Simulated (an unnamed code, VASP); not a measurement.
**Cd in VASP and in the unnamed code**

```
Cd
1.0
     0.00000    1.78573    1.78573
     1.78573    0.00000    1.78573
     1.78573    1.78573    0.00000
Cd
1
Cartesian
  0.0000 0.0000 0.0000
```

Change from the starting cell: volume scaled by 0.5, PAW files.

Alike in both runs: task single point; functional PBE; k mesh 14 × 14 × 14; occupations fermi-dirac, width 0.08 eV; no spin polarisation.

|  | VASP | unnamed code |
| --- | --- | --- |
| version | VASP 6.6.1 | unnamed code |
| potentials or method | VASP PAW PBE potentials, release 64 (Cd) | PAW with the unnamed code's default frozen-core files, scalar-relativistic |
| plane-wave cutoff (eV) | 520 | 420 |
| valence electrons in the cell | 12 | 20 |

|  | VASP | unnamed code | unnamed code less VASP |
| --- | --- | --- | --- |
| pressure (GPa) | 217.4 | 209.0 | -8.31 |

The functional is the same, so the differences come from potentials, cutoffs and numerics. The two sets of potentials don't hold the same shells in valence.

Caveats: the cell as given lies far from equilibrium; so large a pressure means that the cell lies far from this level's equilibrium, or that cutoff or potentials fall short (VASP).

Run times:

|  | VASP | unnamed code |
| --- | --- | --- |
| wall time | not given | 1.6 s |
| run on | 1 core | 1 thread |
| processor | Intel Xeon Platinum 8375C (Ice Lake) | Arm Neoverse V1 |
| launch command | `mpirun -np 1 vasp_std > vasp.out` | `dft run input.yaml --threads 1 --pin off --max-ram 2048MiB --backend cpu --events-out ev --progress --plain --runs-dir out` |

Each run was timed once on a host shared with other jobs, which can slow it. A run may also have computed things that aren't shown. The unnamed code was a development build.
